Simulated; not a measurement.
Method: DFT PBE, scalar-relativistic, plane waves, PAW. All cells share a 420 eV cutoff and Γ-centred k meshes spaced about 0.3 Å⁻¹ or finer (0.25 for metals, 2π included). These runs have no spin polarisation.

This relaxed Ni₂GeO cell comes from a structure search over trial cells.

```xyz
4
Lattice="1.6743 -2.4704 0.0000 1.6743 2.4704 0.0000 -1.2008 0.0000 5.7569" Properties=species:S:1:pos:R:3 pbc="T T T"
Ni    1.0569   -0.9221    1.2700
Ni    1.0910   -0.9221    4.4869
Ge    1.0740    0.8459    2.8784
O     1.6743   -2.2988    0.0000
```

Question: Is this structure dynamically stable, and if not, what does it turn into?

Answer: It is locally stable on this q mesh, but a lower structure lies near. The phonons at Γ show no imaginary mode. (Phonon run: 14×14×6 k mesh, Gaussian smearing of 0.10 eV.) With atoms moved at random and symmetry off, it falls by 32 meV/atom into P1 (No. 1). Conventional cell: a = 3.000 Å, b = 5.759 Å, c = 5.865 Å, α = 101.4°, β = 100.6°, γ = 99.9°. Ni on its first site is surrounded by 2 O at 1.90–1.95 Å, 3 Ge at 2.39–2.49 Å and 1 Ni at 2.50 Å; around Ni on its second site lie 1 O at 1.88 Å, 1 O at 2.07 Å, 4 Ge at 2.47–2.61 Å and 2 Ni at 2.50–2.59 Å; Ge on its first site is surrounded by 8 Ni at 2.45–2.58 Å; around O on its first site lie 4 Ni at 1.94–2.07 Å and 1 Ge at 2.71 Å; 4 more sites not described.

```cif
data_structure
_symmetry_space_group_name_H-M 'P1'
_symmetry_Int_Tables_number 1
_cell_length_a 2.9995
_cell_length_b 5.7589
_cell_length_c 5.8649
_cell_angle_alpha 101.403
_cell_angle_beta 100.572
_cell_angle_gamma 99.930
_cell_volume 95.31
loop_
_atom_site_label
_atom_site_type_symbol
_atom_site_symmetry_multiplicity
_atom_site_Wyckoff_symbol
_atom_site_fract_x
_atom_site_fract_y
_atom_site_fract_z
_atom_site_occupancy
Ni1 Ni 1 a 0.23227 0.20405 0.26045 1
Ni2 Ni 1 a 0.13765 0.25019 0.84019 1
Ni3 Ni 1 a 0.50031 0.81226 0.40043 1
Ni4 Ni 1 a 0.29230 0.71906 0.92070 1
Ge1 Ge 1 a 0.80526 0.50713 0.15254 1
Ge2 Ge 1 a 0.61410 0.49574 0.62439 1
O1 O 1 a 0.10305 0.03464 0.50671 1
O2 O 1 a 0.98042 0.97691 0.96191 1
```

Spin polarisation was left out, though Ni can carry moments; a magnetic state may lie lower. No Hubbard U is applied to the 3d shell of Ni. Phonons of metals hang on the k mesh and the smearing.

Wall time of the runs, where recorded: PBE phonon run, 3.8 min on 3 threads; PBE cell relaxation (2 runs, 4 to 8 atoms), 2.5 to 5.9 min each on one thread. They ran on Intel Xeon 6975P-C (Granite Rapids). Launch command of the longest: `dft run input.yaml --threads 1 --pin off --max-ram 2560MiB --backend cpu --events-out ev --progress --plain --runs-dir out`. The times give a sense of scale, and aren't a controlled comparison. The hosts were shared with other jobs. The program was a development build.
